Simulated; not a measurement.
Formation energy of HfRh3 (AuCu3-type structure)

Level of theory: DFT, PBE, scalar-relativistic, no spin polarisation; plane waves to 420 eV with PAW datasets, Γ-centred 10×10×10 mesh, 0.05 eV Gaussian smearing; PAW files: the program's generated set soft_2.

The start was a prototype's sites filled with these elements; the Crystallography Open Database holds the compound in this structure.

It takes space group Pm-3m (No. 221, cubic). The conventional cell has a = 3.946 Å, b = 3.946 Å, c = 3.946 Å, α = 90.00°, β = 90.00°, γ = 90.00°. Hf (site symmetry m-3m) is surrounded by 12 Rh at 2.79 Å. Rh (site symmetry 4/mmm) is surrounded by 4 Hf at 2.79 Å and 8 Rh at 2.79 Å. (Shells end 15 % past the nearest neighbour.)

The elements were computed in their standard states with the same datasets, cutoff and functional. Absolute energies hang on the potentials; compare differences alone.

Energy of the relaxed cell (4 atoms, smearing extrapolated to zero): -34932.932 eV. Elements, in eV/atom: Hf -15721.362, Rh -6402.889.

Task: What is the formation energy?

Result: [-34932.932 − (1 × -15721.362 + 3 × -6402.889)] / 4 = -0.73 eV/atom, or -70 kJ per mole of atoms.

The value is for 0 K, without zero-point energy. A negative value shows stability against the elements alone, not against other compounds or structures.

With 77 valence electrons in the calculation's cell and no magnetic order, the bands, two electrons each, can't all be full or empty: band theory demands a metal. (Only strong correlation, outside this picture, could make a Mott insulator of it.)

These numbers lack spin–orbit coupling.

Cost: a run of the PBE single point behind this (4 atoms in its input) took 24 s of wall time on 2 threads of Arm Neoverse V2, with a peak memory of 0.54 GiB. Launch command: `dft run input.yaml --threads 2 --pin off --max-ram 2662MiB --backend cpu --events-out ev --progress --plain --runs-dir out`. The host was shared with other jobs. The program was a development build.
